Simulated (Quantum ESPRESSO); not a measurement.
## TiCl2 in Quantum ESPRESSO: the effect of functional

Crystal: TiCl2.

```xyz
3
Lattice="3.3621 -2.0610 0.0000 3.3621 2.0610 0.0000 -0.0033 0.0000 4.7412" Properties=species:S:1:pos:R:3 pbc="T T T"
Ti    0.0000    0.0000    0.0000
Cl    4.6246    0.0000    1.3697
Cl    2.0962    0.0000    3.3715
```

The cell comes from a database or a generator and needn't be the stable form of this composition.

Alike in all runs:

* Program: Quantum ESPRESSO 7.5
* Task: single point
* Potentials or basis: SPMS 1.0 PBE
* Cutoff: 952 eV
* Density cutoff: 3810 eV
* k mesh: 5 × 5 × 4
* Occupations: gaussian, width 0.05 eV
* Spin: collinear spin, ferromagnetic start
* Starting moments: [2.0, 0.0, 0.0] μB
* Hubbard terms: Ti d U = 5 eV

| functional | gap on the mesh (eV) | pressure (GPa) | largest force (eV/Å) |
| --- | --- | --- | --- |
| LDA | 2.86 | -2.1 | 1.38 |
| PBEsol | ? | ? | ? |
| revPBE | 3.58 | 5.4 | 1.35 |
| RPBE | 3.63 | 6.0 | 1.36 |
| PW91 | 3.41 | 3.3 | 1.35 |

Question: What does the run with functional PBEsol give?

Answer: gap on the mesh 3.13 eV; pressure 0.4 GPa; largest force 1.35 eV/Å.

Caveats: the potentials were made for another functional, which shifts forces and pressure; an odd mesh through Γ misses points on the zone boundary, where band edges often lie.

Runs at the PBE level aren't shown here.

Wall times with 3 atoms in the input: revPBE+U single point, 85 s; PW91+U single point, 86 s; RPBE+U single point, 90 s; PBEsol+U single point, 99 s; LDA+U single point, 1.9 min. They ran on 2 MPI ranks of Arm Neoverse V1. Launch command of the longest: `OMP_NUM_THREADS=1 mpirun -n 2 pw.x -nk 2 -in pw.in > pw.out`. Each time covers all that its run computed. The hosts were shared with other jobs, which can slow a run.
